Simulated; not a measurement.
BeTe2 (Ibam) at 2 levels of theory

One geometry, relaxed with PBE; plane waves with PAW potentials, scalar-relativistic. No spin polarisation. Gaps are the least over mesh and band path; pressure is positive in compression.

```
CELL_PARAMETERS angstrom
-2.30032 5.00066 3.40112
2.30032 -5.00066 3.40112
2.30032 5.00066 -3.40112
ATOMIC_POSITIONS crystal
Be 0.75000 0.75000 0.00000
Be 0.25000 0.25000 0.00000
Te 0.38535 0.80588 0.19122
Te 0.88535 0.69412 0.57947
Te 0.11465 0.30588 0.42053
Te 0.61465 0.19412 0.80878
```

```tsv
level	cutoff (eV)	k mesh	gap (eV)	pressure (GPa)
PBE	420	10×10×10	0.20	0.0
```

Question: What comes out on the same cell with PBEsol?

Answer:
```
 level  cutoff (eV)    k mesh  gap (eV)  pressure (GPa)
PBEsol          420  10×10×10      0.15            -2.1
```

Spin-orbit coupling matters for the bands of heavy elements and is left out. The cell holds layers, chains or molecules and no dispersion correction was added, so their binding is poorly described.

The structure comes from a proposed guess; another structure or a mixture of phases may lie lower.

Wall-clock times with 6 atoms in the input, where recorded: PBE cell relaxation (2 runs), 23 s to 2.4 min each; PBE single point, 2.1 min; PBEsol single point, 2.1 min. They ran on one thread of AMD EPYC 9R45 (Zen 5). Each time covers all that its run computed. The hosts were shared, and the program was a development build.
